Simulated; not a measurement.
**Energy ranking of CaIr₂S₄ structures**

Theory: DFT PBE, scalar-relativistic, plane waves, PAW. Settings: cutoff 420 eV, Γ-centred meshes spaced at most about 0.3 Å⁻¹, and about 0.25 Å⁻¹ or finer for metals (2π included), Gaussian smearing. No spin polarisation.

Formation energies are uncorrected and refer to the elements' standard structures at the same level.

Temperature and zero-point effects are left out. Only the structures computed here compete, so a lower one can exist. Weakly bound directions are ill-defined at this level, which has no dispersion term (P-3m1), and this can change margins and order among such cells. These runs have no spin–orbit coupling, which can matter for Ir. Kohn–Sham gaps at this level usually fall short of measured ones. The reference form of S is held partly by dispersion forces, which this level lacks.

Invented guesses were relaxed alike, and ends that match in structure were merged. ΔE counts from the first row. Coordination counts S atoms around Ca and Ir (those within 1.25 times the shortest such distance or 1.15 times the sum of covalent radii, 1.27 where that leaves under three). The ends were matched against large subsets of the Crystallography Open Database and the Materials Project, so a missing match doesn't prove that a structure is unreported.

```csv
#,reached from,type and space group,atoms,Å³/atom,coordination,ΔE (meV/atom),gap on mesh (eV),in databases
1,a cell proposed by chemical analogy,"spinel, Fd-3m (No. 227)",14,20.7,"Ca 4, Ir 6",0,1.32,no match
2,Ca/Ir/vacancy ordered on a cell of CuAs,P-3m1 (No. 164),7,19.8,"Ca 6, Ir 6",50,0.90,no match
3,Ca/Ir ordered on a cell of Ge3As4,P-42m (No. 111),7,25.5,"Ca 4, Ir 4",312,0.00,no match
```

The lowest: Space group Fd-3m (No. 227), cubic, a = 10.497 Å. Ca has 4 S at 2.68 Å; Ir has 6 S at 2.41 Å; S is surrounded by 3 Ir at 2.41 Å, 1 Ca at 2.68 Å and 3 S at 3.04 Å. Its energy over the elements is −0.765 eV/atom. A negative formation energy is needed for stability but isn't enough: competing phases decide. An observed structure of this formula, if there is one, may be missing.

```cif
data_structure
_symmetry_space_group_name_H-M 'Fd-3m:1'
_symmetry_Int_Tables_number 227
_cell_length_a 10.4972
_cell_length_b 10.4972
_cell_length_c 10.4972
_cell_angle_alpha 90.000
_cell_angle_beta 90.000
_cell_angle_gamma 90.000
_cell_volume 1156.69
loop_
_atom_site_label
_atom_site_type_symbol
_atom_site_symmetry_multiplicity
_atom_site_Wyckoff_symbol
_atom_site_fract_x
_atom_site_fract_y
_atom_site_fract_z
_atom_site_occupancy
Ca1 Ca 8 a 0.25000 0.25000 0.25000 1
Ir1 Ir 16 d 0.12500 0.87500 0.37500 1
S1 S 32 e 0.39748 0.39748 0.39748 1
```

The second: Space group P-3m1 (No. 164), trigonal, a = 3.687 Å, c = 11.751 Å. Ca has 6 S at 2.82 Å, 2 Ir at 3.00 Å and 6 Ca at 3.69 Å; Ir is surrounded by 6 S at 2.42 Å and 1 Ca at 3.00 Å; S on its first site has 3 Ir at 2.42 Å and 3 S at 3.14 Å; S on its second site is surrounded by 3 Ir at 2.42 Å, 3 Ca at 2.82 Å and 3 S at 3.14 Å. Counting S atoms around Ca and Ir, the first has Ca 4, Ir 6 and the second has Ca 6, Ir 6. Cells relaxed within their symmetry can be saddle points.

```cif
data_structure
_symmetry_space_group_name_H-M 'P-3m1'
_symmetry_Int_Tables_number 164
_cell_length_a 3.6866
_cell_length_b 3.6866
_cell_length_c 11.7506
_cell_angle_alpha 90.000
_cell_angle_beta 90.000
_cell_angle_gamma 120.000
_cell_volume 138.31
loop_
_atom_site_label
_atom_site_type_symbol
_atom_site_symmetry_multiplicity
_atom_site_Wyckoff_symbol
_atom_site_fract_x
_atom_site_fract_y
_atom_site_fract_z
_atom_site_occupancy
Ca1 Ca 1 a 0.00000 0.00000 0.00000 1
Ir1 Ir 2 c 0.00000 0.00000 0.25557 1
S1 S 2 d 0.66667 0.33333 0.35386 1
S2 S 2 d 0.66667 0.33333 0.84252 1
```

Some types were kept out of the candidates beforehand, so the set may lack a known form.
